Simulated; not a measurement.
**Zone-centre phonons of HfGe at 42 GPa: input and output**

All numbers below come from DFT PBE, scalar-relativistic, plane waves, PAW.

It can be run as:
```bash
dft run input.yaml --threads 1 --pin off --backend cpu --events-out ev --progress --plain --runs-dir out  # memory cap (--max-ram) not shown
```

Input (bare energies are in eV):
```yaml
crystal:
  lattice:
    - [0.0, 2.7201855416, 2.7201855416]
    - [2.7201855416, 0.0, 2.7201855416]
    - [2.7201855416, 2.7201855416, 0.0]
  atoms:
    - { symbol: Hf, position: [0.0, 0.0, 0.0] }
    - { symbol: Ge, position: [0.25, 0.25, 0.25] }
basis:
  ecutwfc: 420
kpoints:
  mp_grid: { grid: [10, 10, 10] }
hamiltonian:
  xc: pbe
scf:
  occupations: { method: gaussian, width: 0.01 }
output:
  eigenvalues: true
phonons:
  method: dfpt
  eigenvectors: true
```

Results section of the output:
```
--- Phonons (Γ-DFPT): 2 representative perturbations + reference, on 102 of 1000 k-points (Σ response iterations 6) ---
  k mesh reduced under 8 symmetry operations, with k and −k counted as one. Each operation leaves every solved displacement unchanged or reverses it
  ASR residual: 2.651e-4 → 0.000e0 eV/Å²; symmetrization residual: 3.361e-6 eV/Å²
  ASR residual per site (eV/Å²): 2.65e-4 4.66e-6
  Γ frequencies (cm⁻¹): 0.00 0.00 0.00 308.77 308.77 308.77
  non-analytic LO–TO correction: not included (Born effective charges unavailable; polar crystals: no LO–TO splitting at Γ)
```

The cell was built by swapping an element in a database structure (itself possibly hypothetical) and relaxing; it need not be the stable form of this composition. In a metal, frequencies and elastic constants depend on the k mesh and the smearing, soft modes and shear constants most. Spin–orbit coupling is left out, which can shift energies with elements as heavy as these.

Time and hardware: the PBE phonon run behind this took 24 s on one thread (processor not recorded). The program was a development build.
